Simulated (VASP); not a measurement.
**HgO: relaxation of cell and atoms with revPBE+D3(BJ)**

HgO:

```xyz
2
Lattice="3.3814 0.0000 0.0000 0.0000 3.3814 0.0000 0.0000 0.0000 3.3814" Properties=species:S:1:pos:R:3 pbc="T T T"
Hg    1.6907    1.6907    1.6907
O     0.0000    0.0000    0.0000
```

The cell was built by a generator and needn't be a form met in nature.

```
Program                : VASP 6.6.1
Task                   : relaxation of cell and atoms
Functional             : revPBE
Dispersion             : D3(BJ)
Potentials or basis    : VASP PAW PBE potentials, release 64 (Hg, O)
Cutoff                 : 600 eV
k mesh                 : 8 × 8 × 8
Occupations            : tetrahedron
Spin                   : no spin polarisation
Further INCAR settings : ALGO = Normal; EDIFF = 1e-06; IBRION = 2; EDIFFG = -0.005; NSW = 60; ISIF = 3
```

```json
{
  "Relaxed volume": "13.50 Å³/atom",
  "Relaxed cell": "a = 3.000 Å, b = 3.000 Å, c = 3.000 Å, α = 90.00°, β = 90.00°, γ = 90.00°",
  "Space group after relaxing (to 0.05 Å)": "Pm-3m (No. 221)",
  "Energy gained by relaxing": "451.0 meV/atom",
  "Ionic steps": "15",
  "Pressure after relaxing": "-0.1 GPa",
  "Band gap on the k mesh": "none (metal or under the smearing width)",
  "Dispersion energy per atom": "-0.603 eV"
}
```

Step by step:
| step | energy change (eV) | largest force (eV/Å) | pressure (GPa) | volume (Å³) |
| --- | --- | --- | --- | --- |
| 1 | 0.0000 | 0.0000 | -17.08 | 38.66 |
| 2 | -0.8808 | 0.0000 | -5.18 | 28.24 |
| 3 | -0.9018 | 0.0000 | 0.52 | 26.88 |
| 4 | -0.9019 | 0.0000 | -0.46 | 27.09 |
| 5 | -0.9019 | 0.0000 | -0.47 | 27.09 |
| 6 | -0.9019 | 0.0000 | -0.41 | 27.08 |
| 7 | -0.9019 | 0.0000 | -0.42 | 27.08 |
| 8 | -0.9019 | 0.0000 | -0.42 | 27.08 |
| 9 | -0.9019 | 0.0000 | -0.41 | 27.08 |
| 10 | -0.9019 | 0.0000 | -0.41 | 27.08 |
| 11 | -0.9019 | 0.0000 | -0.40 | 27.08 |
| 12 | -0.9019 | 0.0000 | -0.37 | 27.07 |
| 13 | -0.9019 | 0.0000 | -0.32 | 27.06 |
| 14 | -0.9020 | 0.0000 | -0.23 | 27.04 |
| 15 | -0.9020 | 0.0000 | -0.05 | 27.00 |

Final structure:
```xyz
2
Lattice="3.0001 0.0000 0.0000 0.0000 3.0001 0.0000 0.0000 0.0000 3.0001" Properties=species:S:1:pos:R:3 pbc="T T T"
Hg    1.5000    1.5000    1.5000
O     0.0000    3.0001    3.0001
```

Levels at points of the mesh, in eV from the Fermi level:
```
           k point  band 6  band 7  band 8  band 9  band 10  band 11  band 12  band 13
(0.00, 0.00, 0.00)   -4.80   -3.35   -1.17   -1.17    -1.17    15.20    15.20    15.20
(0.50, 0.00, 0.00)   -4.73   -3.38    0.10    0.10     3.85     3.93    14.22    14.22
(0.50, 0.50, 0.00)   -4.24   -3.58   -3.58   -0.55     1.65     8.23     8.23    15.11
(0.50, 0.50, 0.50)   -4.20   -0.22   -0.22   -0.22     5.54     5.54     5.54     5.81
```

It took 66 s on 1 thread of Intel(R) Xeon(R) Platinum 8488C (Sapphire Rapids), with other jobs on the host, peak memory 0.18 GiB.

Caveat: the volume moved by over 15 % at a fixed basis, so the end points are rough; the PAW data sets were made with another functional, which shifts forces and pressure a little; pairwise dispersion overbinds metals, which lowers pressure and volume; tetrahedron occupations give inexact forces and stress in metals. The run has no spin-orbit coupling, so splittings on Hg are missing.
